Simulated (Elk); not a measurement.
## Band table of a virtual crystal with nuclear charges 44.64, 40.36

```
cell (Å)
  3.1150 0.0000 0.0000
  0.0000 3.1150 0.0000
  0.0000 0.0000 3.1150
atom  nuclear charge  fractional position
  1  44.64  0.0000 0.0000 0.0000
  2  40.36  0.5000 0.5000 0.5000
```

This is a prototype cell at a chosen volume, and whether it is the ground state is a separate question.

Computed with Elk 11.2.3 (with local patches); functional PBEsol, scalar-relativistic. Settings: a Γ-centred 11×11×11 k mesh, Fermi–Dirac smearing of 0.054 eV, R·Kmax = 7.5, lmax = 8, sphere radii Z=44.64 2.40, Z=40.36 2.40 bohr, no spin polarisation. Methods: all-electron APW+lo with Dirac cores.

Fractional nuclear charges stand for the mean of neighbouring elements (virtual-crystal approximation).

Elk's basis wasn't converged run by run.

Path points, in fractions of the reciprocal vectors: Γ (0.000, 0.000, 0.000), X (0.000, 0.500, 0.000), M (0.500, 0.500, 0.000), R (0.500, 0.500, 0.500). The distance column jumps between branches of the path. Levels in eV from the Fermi level; bands 9 to 20, counted from the lowest band of the run. The gap is zero.

```
# k(1/Å) point b9 b10 b11 b12 b13 b14 b15 b16 b17 b18 b19 b20
0.000 Γ -7.72 -6.20 -6.20 -2.69 -2.69 -2.69 1.07 1.07 4.51 4.51 4.51 9.06
0.168 - -7.56 -6.12 -6.07 -2.70 -2.70 -2.64 0.89 1.14 4.01 4.01 4.41 8.59
0.336 - -7.09 -5.90 -5.69 -2.72 -2.72 -2.52 0.40 1.33 2.98 2.98 4.13 7.51
0.504 - -6.38 -5.55 -5.15 -2.75 -2.75 -2.34 -0.31 1.49 1.95 1.95 3.72 6.36
0.672 - -5.54 -5.09 -4.60 -2.74 -2.74 -2.13 -1.11 1.11 1.11 1.41 3.32 5.65
0.840 - -4.77 -4.62 -4.19 -2.71 -2.71 -1.96 -1.81 0.55 0.55 1.00 3.01 5.56
1.009 X -4.41 -4.38 -4.06 -2.70 -2.70 -2.13 -1.89 0.34 0.34 0.73 2.89 5.63
1.177 - -4.55 -4.23 -4.22 -2.84 -2.73 -2.23 -1.64 0.05 0.80 1.17 3.06 5.64
1.345 - -4.93 -4.66 -3.78 -3.19 -2.88 -2.26 -0.79 -0.19 1.72 1.77 3.43 5.63
1.513 - -5.40 -5.14 -3.62 -3.48 -3.06 -1.34 -0.28 0.11 2.16 2.74 3.87 5.53
1.681 - -5.82 -5.53 -4.00 -3.95 -2.15 -0.29 -0.20 0.98 2.17 3.67 4.25 5.28
1.849 - -6.11 -5.77 -4.25 -4.24 -1.23 -0.23 0.88 1.62 1.78 4.35 4.51 4.92
2.017 M -6.21 -5.86 -4.34 -4.34 -0.82 -0.12 1.42 1.42 1.78 4.59 4.59 4.71
2.185 - -6.11 -5.77 -4.29 -4.20 -1.20 -0.36 1.17 1.52 1.68 4.28 4.58 4.94
2.353 - -5.89 -5.53 -4.15 -3.81 -2.05 -1.08 0.75 1.24 1.58 3.49 4.54 5.56
2.520 - -5.69 -5.23 -3.92 -3.21 -3.02 -1.97 0.38 0.79 1.49 2.55 4.50 6.42
2.688 - -5.70 -5.14 -3.96 -3.64 -2.63 -2.57 0.34 0.57 1.35 1.81 4.48 7.29
2.856 - -6.14 -5.36 -4.79 -3.33 -2.84 -2.18 0.45 1.04 1.24 1.66 4.45 8.05
3.024 - -6.79 -5.70 -5.46 -3.04 -2.79 -2.23 0.59 1.15 2.16 2.30 4.46 8.59
3.192 - -7.37 -6.00 -5.93 -2.83 -2.72 -2.49 0.85 1.09 3.38 3.42 4.48 8.91
3.359 - -7.68 -6.18 -6.17 -2.70 -2.69 -2.66 1.04 1.08 4.35 4.37 4.50 9.04
3.443 Γ -7.72 -6.20 -6.20 -2.69 -2.69 -2.69 1.07 1.07 4.51 4.51 4.51 9.06
3.527 - -7.68 -6.17 -6.17 -2.70 -2.70 -2.66 1.06 1.06 4.31 4.46 4.46 9.11
3.693 - -7.37 -5.97 -5.97 -2.79 -2.79 -2.46 0.98 0.98 3.09 4.11 4.11 9.46
3.859 - -6.80 -5.59 -5.59 -2.98 -2.98 -2.21 0.90 0.90 1.77 3.54 3.54 9.99
4.026 - -6.06 -5.06 -5.06 -3.25 -3.25 -2.38 0.93 0.93 1.28 2.93 2.93 10.49
4.192 - -5.23 -4.48 -4.48 -3.55 -3.55 -3.16 1.07 1.07 1.97 2.37 2.37 10.75
4.358 - -4.44 -3.98 -3.98 -3.93 -3.72 -3.72 1.10 1.10 2.16 2.16 3.32 10.64
4.525 - -4.54 -3.99 -3.99 -3.60 -3.38 -3.38 0.70 0.70 2.59 2.59 4.93 10.27
4.691 - -4.68 -4.00 -4.00 -3.06 -3.06 -3.01 0.18 0.18 3.32 3.32 6.58 9.41
4.857 - -4.46 -3.91 -3.91 -2.90 -2.90 -2.69 -0.29 -0.29 4.08 4.08 8.00 8.38
5.024 - -4.02 -3.76 -3.76 -2.87 -2.87 -2.72 -0.60 -0.60 4.70 4.70 7.29 9.62
5.190 R -3.68 -3.68 -3.68 -2.89 -2.89 -2.89 -0.71 -0.71 4.94 4.94 6.97 10.46
5.358 - -3.96 -3.90 -3.70 -3.04 -2.82 -2.60 -0.67 -0.56 4.58 4.80 7.29 9.86
5.526 - -4.35 -4.28 -3.73 -3.36 -2.77 -2.14 -0.53 -0.20 3.75 4.47 8.22 8.91
5.694 - -4.64 -4.59 -3.76 -3.69 -2.84 -1.81 -0.35 0.18 2.73 4.11 7.63 8.03
5.861 - -4.77 -4.73 -3.97 -3.75 -2.95 -1.71 -0.16 0.44 1.65 3.88 6.24 7.17
6.029 - -4.74 -4.68 -4.17 -3.68 -3.02 -1.85 0.01 0.55 0.59 3.76 4.78 6.39
6.197 - -4.56 -4.54 -4.30 -3.50 -2.90 -2.13 -0.41 0.14 0.52 3.31 3.55 5.87
6.365 - -4.44 -4.35 -4.31 -3.20 -2.50 -2.44 -1.29 0.23 0.43 1.95 3.21 5.68
6.533 - -4.41 -4.38 -4.09 -2.81 -2.66 -1.99 -1.98 0.31 0.35 0.92 2.93 5.64
6.616 X -4.41 -4.38 -4.06 -2.70 -2.70 -2.13 -1.89 0.34 0.34 0.73 2.89 5.63
8.043 R -3.68 -3.68 -3.68 -2.89 -2.89 -2.89 -0.71 -0.71 4.94 4.94 6.97 10.46
8.198 - -3.85 -3.85 -3.80 -3.24 -2.60 -2.60 -0.72 -0.56 4.55 4.92 7.24 10.02
8.353 - -4.14 -4.07 -4.07 -3.97 -1.99 -1.99 -0.73 -0.30 3.77 4.89 8.03 9.05
8.508 - -4.76 -4.62 -4.22 -4.22 -1.21 -1.21 -0.75 -0.15 3.00 4.84 7.89 7.89
8.663 - -5.44 -5.15 -4.30 -4.30 -0.79 -0.32 -0.32 -0.11 2.38 4.77 6.69 6.69
8.819 - -5.92 -5.58 -4.33 -4.33 -0.81 -0.10 0.59 0.59 2.00 4.73 5.56 5.56
8.974 - -6.17 -5.83 -4.34 -4.34 -0.82 -0.11 1.31 1.31 1.81 4.71 4.73 4.73
9.051 M -6.21 -5.86 -4.34 -4.34 -0.82 -0.12 1.42 1.42 1.78 4.59 4.59 4.71
```

Cost: the Elk run behind this (2 atoms in its input) took 39 s (wall time) on one thread of Arm Neoverse N1. The command was `OMP_NUM_THREADS=1 elk`. The host was shared with other jobs, which can slow a run.
